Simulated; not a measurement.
# ZnSe: the cell at several levels of theory

One table from this session's results is given with a row withheld; the runs are named, their logs left out.

Program: an electronic-structure code. PAW datasets, plane waves, zero pressure. No spin polarisation and no zero-point or thermal motion; the cell was built from a prototype and may be hypothetical.

## The cell

The sheet's in-plane cell has a = 3.812 Å, b = 3.812 Å (γ = 120.0°), and its outermost atoms lie 0.40 Å apart along the normal. Zn has 3 Se at 2.24 Å; Se has 3 Zn at 2.24 Å.

The structure in full:

```
Zn Se
1.0
     3.81184    0.00000    0.00000
    -1.90592    3.30115    0.00000
     0.00000    0.00000   16.00000
Zn Se
1 1
Direct
  0.33333 0.66667 0.50000
  0.66667 0.33333 0.52500
```
Two periodic directions, a and b.

The first run:

input.yaml reads:

```yaml
crystal:
  lattice:
    - [3.8118369687, 0.0, 0.0]
    - [-1.9059184844, 3.30114765, 0.0]
    - [0.0, 0.0, 16.0]
  atoms:
    - { symbol: Zn, position: [0.3333333333, 0.6666666667, 0.5] }
    - { symbol: Se, position: [0.6666666667, 0.3333333333, 0.525] }
  periodic: [true, true, false]
kpoints:
  mp_grid: { grid: [12, 12, 1] }
hamiltonian:
  xc: pbe
scf:
  occupations: { method: fermi_dirac, width: 0.02 }
relax:
  f_tol: 0.005
  cell: {}
```

Among the steps run: Relaxing with PBE; Relaxation with r2SCAN; PBEsol: cell and atoms; LDA: cell and atoms; HSE06: cell and atoms.

One of the session's tables, all rows but one given; the rest of the session is left out.

```
 level  a (Å)  area (Å²/atom)
   PBE  4.089           7.239
r2SCAN  4.054           7.118
PBEsol  4.030           7.033
   LDA      ?               ?
 HSE06  4.081           7.210
```

**Question.** Estimate the row for LDA.

**Answer.** a (Å): 3.986; area (Å²/atom): 6.881. In the column «a (Å)» it is the lowest.

What this shows: The first relaxation changed the area by +15.1 % from the start. The area runs from LDA (least) to PBE (most), a spread of 5.2 %, or 2.6 % in length if all axes shared it alike. The meshes differ: PBE 12×12×1, r2SCAN 6×6×1, PBEsol 6×6×1, LDA 6×6×1, HSE06 6×6×1.

Caveats from the session: Warnings in the runs' records: band table not solved further, slab cell height set.

Wall-clock times with 2 atoms in the input: PBEsol relaxation, 8.7 s; LDA relaxation, 11 s; PBE relaxation, 40 s; r2SCAN relaxation, 51 s; HSE06 relaxation, 2.2 min. They ran on one NVIDIA H100 GPU, with 2 threads of AMD EPYC 7R13 (Zen 3). Each time covers all that its run computed. The hosts were shared, so the times are rough. The program was a development build.
